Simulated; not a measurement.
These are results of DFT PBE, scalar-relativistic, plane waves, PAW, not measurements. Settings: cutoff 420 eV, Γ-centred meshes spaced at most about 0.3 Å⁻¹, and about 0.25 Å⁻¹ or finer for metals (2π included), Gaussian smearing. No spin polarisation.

All energies are static (0 K, no zero-point motion).

Two relaxed structures of Na₄Au:

A.

```
CELL_PARAMETERS angstrom
-3.50197 3.50197 3.20755
3.50197 -3.50197 3.20755
3.50197 3.50197 -3.20755
ATOMIC_POSITIONS crystal
Na 0.92787 0.07213 0.50000
Na 0.42787 0.92787 0.85575
Na 0.07213 0.57213 0.14425
Na 0.57213 0.42787 0.50000
Au 0.00000 0.00000 0.00000
```

B.

```
CELL_PARAMETERS angstrom
-3.48074 3.48074 3.48074
3.48074 -3.48074 3.48074
3.48074 3.48074 -3.48074
ATOMIC_POSITIONS crystal
Na 0.50000 0.50000 0.50000
Na 0.00000 0.00000 0.50000
Na 0.00000 0.50000 0.00000
Na 0.50000 0.00000 0.00000
Au 0.00000 0.00000 0.00000
```

Question: Which form is favoured at zero pressure, and by what margin per atom?

Answer: A is lower, by 42 meV/atom. A has space group I422 (No. 97), 31.5 Å³/atom and no gap on its mesh; B has space group Im-3m (No. 229), 33.7 Å³/atom and no gap. Counting all near atoms (those within 1.25 times the shortest distance at each site; a plus sign parts nearer from farther groups), A has Na 2+7, Au 8 and B has Na 2+6, Au 8. The denser one is the lower, and pressure would at first widen the difference. In A, Na is surrounded by 2 Au at 3.04 Å and 7 Na at 3.51–3.64 Å; Au is surrounded by 8 Na at 3.04 Å. In B, Na has 2 Au at 3.01 Å and 6 Na at 3.48 Å; Au is surrounded by 8 Na at 3.01 Å. Both come from invented guesses. Shaken at random and relaxed again, A came back. Shaken at random and relaxed again, B falls into A, 42 meV/atom lower, so it is a saddle point or a shallow minimum.

Spin–orbit coupling, which can matter for Au, is left out.
